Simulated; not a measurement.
Input deck for the program, then the block of the output on the nuclei.

The cell is a COD entry, ions relaxed with PBE at fixed cell.

```yaml
crystal:
  lattice:
    - [5.2885, 0.0, 0.0]
    - [0.0, 5.2885, 0.0]
    - [0.0, 0.0, 7.8626]
  atoms:
    - { symbol: W, position: [0.5, 0.0, 0.2818498947] }
    - { symbol: W, position: [0.0, 0.5, 0.2181501053] }
    - { symbol: W, position: [0.0, 0.5, 0.7181501053] }
    - { symbol: W, position: [0.5, 0.0, 0.7818498947] }
    - { symbol: O, position: [0.2116640074, 0.7883359926, 0.25] }
    - { symbol: O, position: [0.7116640074, 0.7116640074, 0.25] }
    - { symbol: O, position: [0.7883359926, 0.2116640074, 0.25] }
    - { symbol: O, position: [0.2883359926, 0.2883359926, 0.25] }
    - { symbol: O, position: [0.2883359926, 0.7116640074, 0.75] }
    - { symbol: O, position: [0.7883359926, 0.7883359926, 0.75] }
    - { symbol: O, position: [0.7116640074, 0.2883359926, 0.75] }
    - { symbol: O, position: [0.2116640074, 0.2116640074, 0.75] }
    - { symbol: O, position: [0.5, 0.0, 0.0055895368] }
    - { symbol: O, position: [0.0, 0.5, 0.4944104632] }
    - { symbol: O, position: [0.0, 0.5, 0.9944104632] }
    - { symbol: O, position: [0.5, 0.0, 0.5055895368] }
kpoints:
  mp_grid: { grid: [5, 5, 3] }
scf:
  occupations: { method: fermi_dirac, width: 0.02 }
hamiltonian:
  xc: pbesol
  pseudopotentials: { kind: paw }
output:
  forces: true
  stress: true
  populations: true
  efg: { quadrupole_moments_barn: { O: -0.02558 }, contact_densities: true }
```

```sh
dft run input.yaml --threads 4 --pin off --max-ram 8192MiB --backend cpu --events-out ev --progress --plain --runs-dir out
```

Of the output, the block on the nuclei alone is shown; the set-up, the SCF iterations, energies, forces and stress are cut. One atom of each set with nearly equal values is shown.

```
--- PAW observables at the nuclei: V_zz in 10²¹ V/m², potentials from the cell's mean, atoms counted from 1 ---
  atom   1  W  V_zz =   +14.907824   η = 0.0000   by run symmetry: allowed
            electrostatic potential = -14799.853135 V   contact ρ = 8811010.165551 e/Å³
  atom   5  O  V_zz =    +4.482931   η = 0.4477   by run symmetry: allowed   C_q = -2.7728 MHz
            electrostatic potential = -622.794730 V   contact ρ = 2143.604284 e/Å³
  atom  13  O  V_zz =    +1.674008   η = 0.0000   by run symmetry: allowed   C_q = -1.0354 MHz
            electrostatic potential = -622.568849 V   contact ρ = 2144.785286 e/Å³
```

Hardware: 4 threads of Intel Xeon Platinum 8259CL CPU @ 2.50GHz (Skylake/Cascade Lake) (x86_64; 16 cores open to the job, memory cap 8.0 GiB, no GPU), a shared host with a load of 0.6 a core. Wall time 8.3 s, CPU time 26 s, peak memory 0.87 GiB.

Without spin–orbit coupling the gradients at and beside W can be off by some per cent, at some sites by more.
